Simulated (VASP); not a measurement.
# In2SbAs (C222) in VASP: settings compared

Aim: see how the results for In2SbAs move with the level of theory and the settings. Levels: r2SCAN, PBE. Tasks: single point.

All numbers are computed with VASP 6.6.1; they aren't measurements. Logs are shortened: lines on timing, memory, paths and dates and some standing lists are left out, and cuts for length are marked.

## Step 1: The cell of the first run

The structure is orthorhombic, space group C222 (No. 21). The conventional cell has a = 6.319 Å, b = 6.359 Å, c = 6.333 Å, α = 90.00°, β = 90.00°, γ = 90.00°. Around As (site symmetry 222) lie 4 In at 2.68 Å. In (site symmetry 2) is surrounded by 2 As at 2.68 Å and 2 Sb at 2.81 Å. Sb (site symmetry 222) has 4 In at 2.81 Å as nearest neighbours.

The cell was built by a generator and needn't be a form met in nature.

## Step 2: Single point, r2SCAN (shear_xy strain +0.6%)

The input, POSCAR:

```
In2SbAs
1.0
    4.4824182406      0.0138954965      0.0000000000
    0.0138954965      4.4824182406      0.0000000000
    0.0000000000      0.0000000000      6.3331213927
As In Sb
1 2 1
Direct
    0.0000000000      0.0000000000      0.0000000000
    0.0000000000      0.5000000000      0.7668656609
    0.5000000000      0.0000000000      0.2331343391
    0.5000000000      0.5000000000      0.5000000000
```

The input, INCAR.step1:

```
SYSTEM = In2SbAs
PREC = Accurate ; ENCUT = 520
ISMEAR = -1 ; SIGMA = 0.02
LREAL = .False. ; LASPH = .True.
NELM = 100 ; NBANDS = 26
GGA = PE ; ALGO = Normal
EDIFF = 1E-4 ; LWAVE = .True.
LCHARG = .False.
```

The input, INCAR.step2:

```
SYSTEM = In2SbAs
PREC = Accurate ; ENCUT = 520
EDIFF = 1E-7 ; ISMEAR = -1
SIGMA = 0.02 ; LREAL = .False.
LASPH = .True. ; NELM = 100
ALGO = Normal ; ISIF = 2
LWAVE = .False. ; LCHARG = .False.
METAGGA = R2SCAN ; LMIXTAU = .True.
NBANDS = 26 ; ISTART = 1
```

The input, KPOINTS:

```
Automatic mesh
0
Gamma
  6 6 4
  0 0 0
```

Potentials or basis: VASP PAW PBE potentials, release 64 (As, In_d, Sb).

Started as:

```console
cat potpaw_PBE.64/As/POTCAR potpaw_PBE.64/In_d/POTCAR potpaw_PBE.64/Sb/POTCAR > POTCAR
cp INCAR.step1 INCAR
mpirun -np 1 vasp_std > vasp.out
cp INCAR.step2 INCAR
mpirun -np 1 vasp_std > vasp.out
```

OUTCAR:

```text
SYSTEM = In2SbAs
   PREC = Accurate
   ENCUT = 520
   EDIFF = 1E-7
   ISMEAR = -1
   LREAL = .False.
   LASPH = .True.
   NELM = 100
   ISIF = 2
   METAGGA = R2SCAN
   ISTART = 1

 ion  position               nearest neighbor table
   1  0.000  0.000  0.000-   2 2.68   3 2.68   2 2.68   3 2.68
   2  0.000  0.500  0.767-   1 2.68   1 2.68   4 2.81   4 2.81
   3  0.500  0.000  0.233-   1 2.68   1 2.68   4 2.81   4 2.81
   4  0.500  0.500  0.500-   2 2.81   3 2.81   3 2.81   2 2.81

  LATTYP: Found a base centered orthorhombic cell.
 ALAT       =     6.3194454685
 B/A-ratio  =     1.0062192797
 C/A-ratio  =     1.0021641019

  Lattice vectors:

 A1 = (  -0.0138954965,  -4.4824182406,   0.0000000000)
 A2 = (   4.4824182406,   0.0138954965,   0.0000000000)
 A3 = (   0.0000000000,   0.0000000000,   6.3331213927)

Analysis of symmetry for initial positions (statically):
=====================================================================
 Subroutine PRICEL returns:
 Original cell was already a primitive cell.

 Routine SETGRP: Setting up the symmetry group for a
 base centered orthorhombic supercell.

 Subroutine GETGRP returns: Found  4 space group operations
 (whereof  4 operations were pure point group operations)
 out of a pool of  8 trial point group operations.

The static configuration has the point symmetry D_2 .

Analysis of symmetry for dynamics (positions and initial velocities):
=====================================================================
 Subroutine PRICEL returns:
 Original cell was already a primitive cell.

 Routine SETGRP: Setting up the symmetry group for a
 base centered orthorhombic supercell.

 Subroutine GETGRP returns: Found  4 space group operations
 (whereof  4 operations were pure point group operations)
 out of a pool of  8 trial point group operations.

The dynamic configuration has the point symmetry D_2 .

 Subroutine INISYM returns: Found  4 space group operations
 (whereof  4 operations are pure point group operations),
 and found     1 'primitive' translations

----------------------------------------------------------------------------------------

                                     Primitive cell

  volume of cell :     127.2443

  direct lattice vectors                    reciprocal lattice vectors
     4.482418241  0.013895496  0.000000000     0.223096007 -0.000691598  0.000000000
     0.013895496  4.482418241  0.000000000    -0.000691598  0.223096007  0.000000000
     0.000000000  0.000000000  6.333121393     0.000000000  0.000000000  0.157900021

[... 84 lines left out ...]
   LASPH  =      T    aspherical Exc in radial PAW
   ENCUT  =  520.0 eV  38.22 Ry    6.18 a.u.   8.33  8.33 11.78*2*pi/ulx,y,z
   NELM   =    100;   NELMIN=  2; NELMDL=  0     # of ELM steps
   EDIFF  = 0.1E-06   stopping-criterion for ELM
   LREAL  =      F    real-space projection
   EDIFFG = 0.1E-05   stopping-criterion for IOM
   NSW    =      0    number of steps for IOM
   IBRION =     -1    ionic relax: 0-MD 1-quasi-New 2-CG
   NFREE  =      0    steps in history (QN), initial steepest desc. (CG)
   ISIF   =      2    stress and relaxation
   ISYM   =      2    0-nonsym 1-usesym 2-fastsym
   POTIM  = 0.5000    time-step for ionic-motion
   TEBEG  =    0.0;   TEEND  =   0.0 temperature during run
   PSTRESS=    0.0 pullay stress
   NELECT =      36.0000    total number of electrons
   NUPDOWN=      -1.0000    fix difference up-down
   EMIN   =  10.00;   EMAX   =-10.00  energy-range for DOS
   EFERMI =   0.00;   METHOD = LEGACY
   ISMEAR =    -1;   SIGMA  =   0.02  broadening in eV -4-tet -1-fermi 0-gaus
   EFERMI_NEDOS =   21; number of points for ismear=-14 and -15
   IALGO  =     38    algorithm
   IMIX   =      4    mixing-type and parameters
     AMIX     =   0.40;   BMIX     =  1.00
     AMIX_MAG =   1.60;   BMIX_MAG =  1.00
  volume/ion in A,a.u.               =      31.81       214.67
  Fermi-wavevector in a.u.,A,eV,Ry     =   1.074722  2.030930 15.715106  1.155028
  Thomas-Fermi vector in A             =   2.210558
   LORBIT       =      0    0 simple, 1 ext, 2 COOP (PROOUT), +10 PAW based schemes
   METAGGA = R2SCAN    functional components
   LHFCALC =     F    Hartree Fock is set to
   AEXX    =    0.0000 exact exchange contribution
   IVDW    =     0    specifies the selected vdW correction
   LEPSILON=     F    determine dielectric tensor
   LRPA    =     F    only Hartree local field effects (RPA)
 non-spin polarized calculation
  energy-cutoff  :      520.00
  volume of cell :      127.24
 maximum number of plane-waves:      3448
 NGX is ok and might be reduce to    36
   NGX = 17   NGY = 17   NGZ = 23

 number of electron      36.0000011 magnetization

 Free energy of the ion-electron system (eV)
  ---------------------------------------------------
  ext. energy  EPLUGINS =         0.00000000
  ---------------------------------------------------
  free energy    TOTEN  =       -86.71699102 eV

  energy without entropy =      -86.71655804  energy(sigma->0) =      -86.71677453

 E-fermi :   4.3624     XC(G=0):  -9.2909

 val. band max:        4.3451692393   @ k =   0.0000   0.0000   0.0000
 cond. band min:       4.3744553483   @ k =   0.0000   0.0000   0.0000
 fundamental gap:      0.0292861091
 Fermi energy:         4.3623939789

 k-point     1 :       0.0000    0.0000    0.0000
  band No.  band energies     occupation
      1     -10.7494      2.00000
      2     -10.6311      2.00000
      3     -10.6295      2.00000
      4     -10.6241      2.00000
      5     -10.5689      2.00000
      6     -10.5682      2.00000
[... 685 lines left out ...]
     25      11.2970      0.00000
     26      11.9157      0.00000

 [... further k-points ...]
[... 5 lines left out ...]
  --------------------------------------------------------------------------------------
  -------------------------------------------------------------------------------------
  Total       -0.0021196     -0.0021196     -0.0026678     -0.0717540      0.0000000      0.0000000
  in kB       -0.0266888     -0.0266888     -0.0335914     -0.9034789      0.0000000      0.0000000
  external PRESSURE =      -0.0289897 kB  Pullay stress =       0.0000000 kB

 VOLUME and BASIS-vectors are now :
 -----------------------------------------------------------------------------
  energy-cutoff  :      520.00
  volume of cell :      127.24
      direct lattice vectors                 reciprocal lattice vectors
     4.482418241  0.013895496  0.000000000     0.223096007 -0.000691598  0.000000000
     0.013895496  4.482418241  0.000000000    -0.000691598  0.223096007  0.000000000
     0.000000000  0.000000000  6.333121393     0.000000000  0.000000000  0.157900021

 POSITION                                       TOTAL-FORCE (eV/Angst)
 -----------------------------------------------------------------------------------
      0.00000      0.00000      0.00000        -0.000000      0.000000      0.000000
      0.00695      2.24121      4.85665         0.000000      0.000000      0.000186
      2.24121      0.00695      1.47647         0.000000      0.000000     -0.000186
      2.24816      2.24816      3.16656         0.000000      0.000000      0.000000
 -----------------------------------------------------------------------------------
    total drift:                               -0.000000      0.000000      0.000000

  FREE ENERGIE OF THE ION-ELECTRON SYSTEM (eV)
  ---------------------------------------------------
  free  energy   TOTEN  =       -86.7169910160 eV

  energy  without entropy=      -86.7165580384  energy(sigma->0) =      -86.71677453
```

Run time: 5.7 min. Hardware: 1 thread of Intel Xeon Platinum 8488C (Sapphire Rapids), shared host; peak memory 0.34 GiB.

What came out:

```yaml
Free_energy: -86.7170 eV
Pressure: 0.0 GPa
Band_gap_on_the_k_mesh: 0.03 eV, direct
```

Stress tensor (GPa, compression positive):
```
 0.00 -0.09  0.00
-0.09  0.00  0.00
 0.00  0.00  0.00
```

Caveat: the PAW data sets were made with another functional, which shifts forces and pressure a little; spin-orbit coupling is left out, which moves the levels of the heavy elements.

## Step 3: Single point, r2SCAN (uniaxial_z strain +1.6%)

The input, POSCAR:

```
In2SbAs
1.0
    4.4824182406      0.0000000000      0.0000000000
    0.0000000000      4.4824182406      0.0000000000
    0.0000000000      0.0000000000      6.4357179593
As In Sb
1 2 1
Direct
    0.0000000000      0.0000000000      0.0000000000
    0.0000000000      0.5000000000      0.7665708775
    0.5000000000      0.0000000000      0.2334291225
    0.5000000000      0.5000000000      0.5000000000
```

The input, INCAR.step1:

```
ALGO = Normal
EDIFF = 1E-4
ENCUT = 520
GGA = PE
ISMEAR = -1
LASPH = True
LCHARG = False
LREAL = False
LWAVE = True
NBANDS = 26
NELM = 100
PREC = Accurate
SIGMA = 0.02
```

The input, INCAR.step2:

```
ALGO = Normal
EDIFF = 1E-6
ENCUT = 520
ISIF = 2
ISMEAR = -1
ISTART = 1
LASPH = True
LCHARG = False
LMIXTAU = True
LREAL = False
LWAVE = False
METAGGA = R2SCAN
NBANDS = 26
NELM = 100
PREC = Accurate
SIGMA = 0.02
```

The input, KPOINTS:

```
k-points
0
Gamma
  6 6 4
```

Potentials or basis: VASP PAW PBE potentials, release 64 (As, In_d, Sb).

Started as:

```console
cat potpaw_PBE.64/As/POTCAR potpaw_PBE.64/In_d/POTCAR potpaw_PBE.64/Sb/POTCAR > POTCAR
cp INCAR.step1 INCAR
mpirun -np 1 vasp_std > vasp.out
cp INCAR.step2 INCAR
mpirun -np 1 vasp_std > vasp.out
```

Wall time 2.5 min (1 thread of Intel Xeon Platinum 8488C (Sapphire Rapids), shared host); peak memory 0.32 GiB.

Results (log left out):

| Quantity | Value |
| --- | --- |
| Free energy | -86.7103 eV |
| Pressure | -0.8 GPa |
| Band gap on the k mesh | none (metal or under the smearing width) |

Forces on the atoms (eV/Å):
```
As   0.000  0.000  0.000
In   0.000  0.000  0.002
In   0.000  0.000 -0.002
Sb   0.000  0.000  0.000
```

Stress tensor (GPa, compression positive):
```
-0.57  0.00  0.00
 0.00 -0.57  0.00
 0.00  0.00 -1.13
```

Levels at points of the mesh, in eV from the Fermi level:
| k point | band 14 | band 15 | band 16 | band 17 | band 18 | band 19 | band 20 | band 21 | band 22 | band 23 |
| --- | --- | --- | --- | --- | --- | --- | --- | --- | --- | --- |
| (0.00, 0.00, 0.00) | -2.31 | -2.31 | -0.29 | -0.15 | 0.00 | 0.00 | 1.88 | 1.89 | 3.61 | 3.61 |
| (0.50, 0.00, 0.00) | -4.96 | -2.84 | -2.74 | -1.44 | -0.65 | 2.04 | 2.88 | 4.53 | 4.56 | 5.08 |
| (0.50, 0.50, 0.00) | -5.87 | -2.44 | -2.33 | -2.33 | -2.18 | 1.51 | 1.76 | 1.78 | 1.78 | 8.25 |
| (0.00, 0.00, 0.50) | -3.52 | -1.79 | -1.79 | -1.04 | -1.04 | 1.91 | 2.12 | 2.62 | 3.17 | 5.68 |
| (0.50, 0.00, 0.50) | -5.58 | -1.41 | -1.11 | -1.09 | -0.59 | 0.47 | 1.23 | 4.28 | 4.33 | 4.49 |
| (0.50, 0.50, 0.50) | -5.75 | -2.88 | -2.88 | -2.78 | -2.74 | 3.74 | 3.74 | 4.07 | 4.39 | 4.62 |

Caveat: the PAW data sets were made with another functional, which shifts forces and pressure a little.

## Step 4: Single point, PBE (uniaxial_z strain +1.6%)

The input, INCAR:

```
PREC = Accurate ; ENCUT = 520
EDIFF = 1E-6 ; ISMEAR = -1
SIGMA = 0.02 ; LREAL = False
LASPH = True ; NELM = 100
ALGO = Fast ; ISIF = 2
LWAVE = False ; LCHARG = False
GGA = PE ; NBANDS = 26
```

The input, KPOINTS:

```
regular mesh
0
Gamma
  6 6 4
```

POSCAR is that of step 3.

Potentials or basis: VASP PAW PBE potentials, release 64 (As, In_d, Sb).

Started as:

```console
cat potpaw_PBE.64/As/POTCAR potpaw_PBE.64/In_d/POTCAR potpaw_PBE.64/Sb/POTCAR > POTCAR
mpirun -np 1 vasp_std > vasp.out
```

OUTCAR:

```text
PREC = Accurate
   ENCUT = 520
   EDIFF = 1E-6
   ISMEAR = -1
   LREAL = False
   LASPH = True
   NELM = 100
   ISIF = 2
   GGA = PE

 ion  position               nearest neighbor table
   1  0.000  0.000  0.000-   2 2.70   3 2.70   2 2.70   3 2.70
   2  0.000  0.500  0.767-   1 2.70   1 2.70   4 2.82   4 2.82
   3  0.500  0.000  0.233-   1 2.70   1 2.70   4 2.82   4 2.82
   4  0.500  0.500  0.500-   2 2.82   3 2.82   3 2.82   2 2.82

  LATTYP: Found a simple tetragonal cell.
[... 889 lines left out ...]
     25      10.4673      0.00000
     26      11.0892      0.00000

 [... further k-points ...]
[... 5 lines left out ...]
  --------------------------------------------------------------------------------------
  -------------------------------------------------------------------------------------
  Total        0.8921015      0.8921015      0.4690343      0.0000000      0.0000000      0.0000000
  in kB       11.0535835     11.0535835      5.8115698      0.0000000      0.0000000      0.0000000
  external PRESSURE =       9.3062456 kB  Pullay stress =       0.0000000 kB

 VOLUME and BASIS-vectors are now :
 -----------------------------------------------------------------------------
  energy-cutoff  :      520.00
  volume of cell :      129.31
      direct lattice vectors                 reciprocal lattice vectors
     4.482418241  0.000000000  0.000000000     0.223093863  0.000000000  0.000000000
     0.000000000  4.482418241  0.000000000     0.000000000  0.223093863  0.000000000
     0.000000000  0.000000000  6.435717959     0.000000000  0.000000000  0.155382819

 POSITION                                       TOTAL-FORCE (eV/Angst)
 -----------------------------------------------------------------------------------
      0.00000      0.00000      0.00000        -0.000000      0.000000      0.000000
      0.00000      2.24121      4.93343         0.000000      0.000000     -0.005852
      2.24121      0.00000      1.50228         0.000000      0.000000      0.005852
      2.24121      2.24121      3.21786         0.000000     -0.000000      0.000000
 -----------------------------------------------------------------------------------
    total drift:                                0.000000      0.000000      0.000000

  FREE ENERGIE OF THE ION-ELECTRON SYSTEM (eV)
  ---------------------------------------------------
  free  energy   TOTEN  =       -14.5653097298 eV

  energy  without entropy=      -14.5648432183  energy(sigma->0) =      -14.56507647
```

Run time: 63 s. Hardware: 1 thread of Intel Xeon Platinum 8488C (Sapphire Rapids), shared host; peak memory 0.3 GiB.

Results:

```
Free energy            : -14.5653 eV
Pressure               : 0.9 GPa
Largest force          : 0.006 eV/Å
Band gap on the k mesh : none (metal or under the smearing width)
```

Forces in eV/Å, atoms in the order of the input:
```
As   0.000  0.000  0.000
In   0.000  0.000 -0.006
In   0.000  0.000  0.006
Sb   0.000  0.000  0.000
```

Stress tensor (GPa, compression positive):
```
1.11 0.00 0.00
0.00 1.11 0.00
0.00 0.00 0.58
```

## Step 5: Single point, PBE (shear_xy strain +0.6%)

The input, INCAR:

```
PREC = Accurate
ENCUT = 520
EDIFF = 1E-7
ISMEAR = -1
SIGMA = 0.02
LREAL = F
LASPH = T
NELM = 100
ALGO = Fast
ISIF = 2
LWAVE = F
LCHARG = F
GGA = PE
NBANDS = 26
```

The input, KPOINTS:

```
Automatic mesh
0
Gamma
  6 6 4
```

The input, POSCAR:

```
In2SbAs
1.0
    4.4824182406      0.0138954965      0.0000000000
    0.0138954965      4.4824182406      0.0000000000
    0.0000000000      0.0000000000      6.3331213927
As In Sb
1 2 1
Direct
    0.0000000000      0.0000000000      0.0000000000
    0.0000000000      0.5000000000      0.7668656609
    0.5000000000      0.0000000000      0.2331343391
    0.5000000000      0.5000000000      0.5000000000
```

Started as:

```console
cat potpaw_PBE.64/As/POTCAR potpaw_PBE.64/In_d/POTCAR potpaw_PBE.64/Sb/POTCAR > POTCAR
mpirun -np 1 vasp_std > vasp.out
```

Run time: 98 s. Hardware: 1 thread of Intel Xeon Platinum 8488C (Sapphire Rapids), shared host; peak memory 0.32 GiB.

Results (log left out):

* Free energy: -14.5506 eV
* Pressure: 1.7 GPa
* Largest force: 0.006 eV/Å
* Band gap on the k mesh: 0.03 eV, direct

Forces on the atoms (eV/Å):
```
As   0.000  0.000  0.000
In   0.000  0.000 -0.006
In   0.000  0.000  0.006
Sb   0.000  0.000  0.000
```

Stress tensor (GPa, compression positive):
```
 1.70 -0.08  0.00
-0.08  1.70  0.00
 0.00  0.00  1.66
```

Levels at points of the mesh, in eV from the valence-band top:
| k point | band 16 | band 17 | band 18 | band 19 | band 20 | band 21 |
| --- | --- | --- | --- | --- | --- | --- |
| (0.00, 0.00, 0.00) | -0.56 | -0.05 | 0.00 | 0.03 | 1.58 | 1.60 |
| (0.50, 0.00, 0.00) | -2.63 | -1.42 | -0.67 | 1.77 | 2.57 | 4.26 |
| (0.50, 0.50, 0.00) | -2.23 | -2.20 | -2.08 | 1.31 | 1.57 | 1.60 |
| (0.00, 0.00, 0.50) | -1.75 | -1.04 | -1.04 | 1.64 | 1.84 | 2.39 |
| (0.50, 0.00, 0.50) | -1.00 | -0.98 | -0.60 | 0.25 | 0.98 | 4.02 |
| (0.50, 0.50, 0.50) | -2.80 | -2.71 | -2.69 | 3.59 | 3.60 | 3.93 |

Caveat: spin-orbit coupling is left out, which moves the levels of the heavy elements.

## Step 6: Summary

| level | cell | gap on the mesh (eV) | pressure (GPa) | largest force (eV/Å) |
| --- | --- | --- | --- | --- |
| r2SCAN | shear_xy strain +0.6% | 0.03 | 0.0 | - |
| r2SCAN | uniaxial_z strain +1.6% | none | -0.8 | - |
| PBE | uniaxial_z strain +1.6% | none | 0.9 | 0.01 |
| PBE | shear_xy strain +0.6% | 0.03 | 1.7 | 0.01 |

Alike in all rows: task single point; potentials or basis VASP PAW PBE potentials, release 64 (As, In_d, Sb); no spin polarisation; k mesh 6 × 6 × 4; cutoff (eV) 520; smearing fermi-dirac 0.02 eV.

Caveats: the PAW data sets were made with another functional, which shifts forces and pressure a little (some runs); spin-orbit coupling is left out, which moves the levels of the heavy elements (some runs).

Total energies depend on the potentials used, so only differences within one code and one set of settings carry meaning.
